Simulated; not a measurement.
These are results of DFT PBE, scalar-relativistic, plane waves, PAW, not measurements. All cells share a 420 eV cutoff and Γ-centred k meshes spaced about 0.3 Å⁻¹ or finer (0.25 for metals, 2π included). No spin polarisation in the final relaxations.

Each of these unrelaxed guesses is relaxed in cell and atoms within its symmetry. A guess keeps its type if space group and coordination stay and the shape of the cell changes little (axis ratios within about 15 %, angles within 6°); the volume may change.

1. Li3H2

Space group C2/m (No. 12). a = 10.594 Å, b = 2.906 Å, c = 7.651 Å, α = 90.00°, β = 104.97°, γ = 90.00°
| atom | site | symmetry | x | y | z |
| --- | --- | --- | --- | --- | --- |
| Li | 4i | m | 0.8687 | 0.0000 | 0.5022 |
| Li | 4i | m | 0.5972 | 0.0000 | 0.1738 |
| Li | 4i | m | 0.8555 | 0.0000 | 0.1371 |
| H | 4i | m | 0.9658 | 0.5000 | 0.3562 |
| H | 4i | m | 0.7564 | 0.5000 | 0.2762 |

2. Sn3Te2O

Space group P-62m (No. 189). a = 6.600 Å, b = 6.600 Å, c = 4.100 Å, α = 90.00°, β = 90.00°, γ = 120.00°
```tsv
atom	site	symmetry	x	y	z
Sn	3f	m2m	0.0000	0.3260	0.0000
Te	2d	-6..	0.3333	0.6667	0.5000
O	1a	-62m	0.0000	0.0000	0.0000
```

Question: Which keep their type?

Answer: Guess 2 keeps its type.

```
guess  kept  start group  end group  V start (Å³/atom)  V end  b/a and c/a, end over start  nearest neighbours start  nearest neighbours end
    1    no         C2/m       C2/m               11.4   11.6                   0.86, 1.07           H 8/9, Li 3/4/7           H 5, Li 2/3/5
    2   yes        P-62m      P-62m               25.8   30.8                   1.00, 1.05           O 3, Sn 1, Te 6         O 3, Sn 1, Te 6
```

Neighbours count within 15 % of an atom's shortest distance; end groups are read at 0.02 Å (0.05 Å in metals).

These runs have no spin–orbit coupling, which can matter for Te. With atoms moved at random, Li3H2 C2/m (by 43 meV/atom) fell into a lower structure; Sn3Te2O P-62m came back.

In counts of neighbours, a slash parts the counts of unlike sites.

Timing: 4 of the runs behind this (PBE cell relaxation; inputs of 6 to 10 atoms) needed 14 to 65 s of wall time each, on one thread of Intel Xeon 6975P-C (Granite Rapids). Launch command: `dft run input.yaml --threads 1 --pin off --max-ram 2560MiB --backend cpu --events-out ev --progress --plain --runs-dir out`. The hosts were shared, and the program was a development build.
